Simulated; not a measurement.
## KSF: input and output

The input, for the program (plane waves, PAW):

```yaml
crystal:
  lattice:
    - [3.094761, 3.151772, 0.0]
    - [3.094761, -3.151772, 0.0]
    - [1.790481, 0.0, -7.282391]
  atoms:
    - { symbol: K, position: [0.30035, 0.30035, 0.78892] }
    - { symbol: K, position: [0.69965, 0.69965, 0.21108] }
    - { symbol: S, position: [0.86221, 0.86221, 0.61727] }
    - { symbol: S, position: [0.13779, 0.13779, 0.38273] }
    - { symbol: F, position: [0.2581, 0.7419, 0.0] }
    - { symbol: F, position: [0.7419, 0.2581, 0.0] }
  symmetry: { tolerance: 0.0003 }
kpoints:
  mp_grid: { grid: [6, 6, 4], shift: [0, 0, 0] }
  band_path:
    path:
      - [0.0, 0.0, 0.0]
      - [0.0, 0.0, -0.5]
      - [0.47078559, -0.47078559, -0.5]
      - [-0.47078559, -0.52921441, -0.5]
      - [-0.5, -0.5, -0.5]
      - [0.0, 0.0, 0.0]
      - [0.5, -0.5, 0.0]
      - [0.0, -0.5, -0.5]
      - [0.0, 0.0, 0.0]
      - [0.0, -0.5, 0.0]
    npoints: 6
magnetization:
  spin_polarized: false
scf:
  occupations: { method: cold, width: 0.0715 }
  lower_state_search: "off"
  max_iter: 200
hamiltonian:
  pseudopotentials: { kind: paw }
  xc: r2scan
basis:
  ecutwfc: 500
  fft_grid_basis: typed
output:
  forces: true
  stress: true
  eigenvalues: true
  bader: true
  populations: true
  elf: true
  write_potential: true
  volumetric_format: npy
  dos:
    e_range: [-12, 8]
    de: 0.05
    projected: { site_lists: { F: [F], K: [K], S: [S] } }
checkpoint:
  read: saved_state
```

The saved state is an earlier solution for the same cell, perhaps on another mesh. 

Excerpt of what it printed:

```
Free energy (F): -6518.4862 eV
Harris-Foulkes:  -6518.4862 eV  (|F-HF|=1.40e-9)
Internal energy: -6518.4879 eV  (E = F + TS)
E sigma→0 (E₀):  -6518.4868 eV
Entropy (-TS):   0.0017 eV (0.283 meV/atom)
Fermi energy:    1.2369 eV
--- Per-component energies (eV) ---
  E_band       = -347.5867
  E_kinetic    = 1127.1051
  E_local      = -2948.5761  (includes V_loc(G=0)·N_el)
  E_nonlocal   = 227.8171
  E_hartree    = 1091.4469
  E_xc         = -605.2167
  E_vxc        = -789.4757  (∫ρ·V_xc dr)
  E_paw        = -3198.9773  (= ΣΔE_a)
  E_vpaw       = -197.0811  (= ΣTr[D̂ρ^β])
  E_aug_tail   = 0.0021  (compensation charges beyond the density's cutoff)
  E_vtau       = 49.7241  (kinetic-family band-sum trace: ∫τ·v_τ [+ j·A + Jᵃ·Aᵃ] dr)
  E_ewald      = -2211.4143
  E_core_change = -0.6747  (= ΣΔE_core)
  E_smearing   = 0.0017  (= −TS)
--- Forces (eV/Å), atoms counted from 1 ---
  atom   1  K      0.1053     0.0000    -1.2278
  atom   2  K     -0.1053     0.0000     1.2278
  atom   3  S      1.8008     0.0000     2.5494
  atom   4  S     -1.8008     0.0000    -2.5494
  atom   5  F      0.0000    -0.0951     0.0000
  atom   6  F      0.0000     0.0951     0.0000
--- Stress (GPa, compression-positive) ---
       -1.6509       0.0000      -3.6213
        0.0000      -0.6865       0.0000
       -3.6213       0.0000     -10.2592
  P = ⅓ Tr σ = -4.1989 GPa (-41.989 kbar)
--- Löwdin populations: 6 sites ---
  site symbol       q [e]
     0      K      8.2021
     1      K      8.2021
     2      S      6.0188
     3      S      6.0188
     4      F      7.6731
     5      F      7.6731
  spilling = 0.0048 (of n_electrons = 44.0000)
```

Absolute energies hang on the potentials; compare differences alone.

Origin: a known structure type with other elements, at an estimated volume, so it need not be a known compound. Caveats: many states at the Fermi level without spin polarisation, so a magnetic state may lie lower; atoms or cell far from equilibrium.

Run time: the run behind this (6 atoms in its input) took 79 s of wall time on one thread (processor not recorded). The program was a development build.
